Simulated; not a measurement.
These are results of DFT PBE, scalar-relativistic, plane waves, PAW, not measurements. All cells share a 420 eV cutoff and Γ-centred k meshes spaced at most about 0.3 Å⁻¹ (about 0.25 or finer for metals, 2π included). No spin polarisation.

Temperature and zero-point effects are left out.

Two relaxed structures of Ta4Ge:

A.

```
CELL_PARAMETERS angstrom
2.33827 1.35000 4.68865
-2.33827 1.35000 4.68865
0.00000 -2.70000 4.68865
ATOMIC_POSITIONS crystal
Ta 0.40229 0.40229 0.40229
Ta 0.59771 0.59771 0.59771
Ta 0.79892 0.79892 0.79892
Ta 0.20108 0.20108 0.20108
Ge 0.00000 0.00000 0.00000
```

B.

```
CELL_PARAMETERS angstrom
-1.70242 1.70242 7.57300
1.70242 -1.70242 7.57300
1.70242 1.70242 -7.57300
ATOMIC_POSITIONS crystal
Ta 0.19642 0.19642 0.00000
Ta 0.80358 0.80358 0.00000
Ta 0.40599 0.40599 0.00000
Ta 0.59401 0.59401 0.00000
Ge 0.00000 0.00000 0.00000
```

Task: Which placement of the atoms is lower in energy, and by how much?

Result: B is lower, by 176 meV/atom. The two share one framework of sites and differ in which element sits where. A has Ta and Ge ordered on bcc sites, space group R-3m (No. 166), 17.8 Å³/atom and no gap on its mesh; B has space group I4/mmm (No. 139), 17.6 Å³/atom and no gap. Counting Ta atoms around Ge (those within 1.25 times the shortest such distance or 1.15 times the sum of covalent radii; a plus sign parts nearer from farther groups), A has Ge 8+6 and B has Ge 10. In A, around Ta on its first site lie 5 Ta at 2.75–2.84 Å, 3 Ge at 2.87 Å and 6 Ta at 3.28–3.32 Å; around Ta on its second site lie 1 Ge at 2.83 Å, 7 Ta at 2.83–2.87 Å, 3 Ta at 3.28 Å and 3 Ge at 3.28 Å; Ge is surrounded by 8 Ta at 2.83–2.87 Å and 6 Ta at 3.28 Å. In B, Ta on its first site has 8 Ta at 2.86–2.90 Å, 1 Ge at 2.98 Å, 1 Ta at 3.17 Å and 4 Ta at 3.40 Å; around Ta on its second site lie 4 Ge at 2.80 Å, 5 Ta at 2.85–2.86 Å, 1 Ta at 3.17 Å and 4 Ta at 3.40 Å; Ge has 8 Ta at 2.80 Å, 2 Ta at 2.98 Å and 4 Ge at 3.40 Å. Both come from invented guesses.

Spin–orbit coupling, which can matter for Ta, is left out. Cells relaxed within their symmetry can be saddle points.
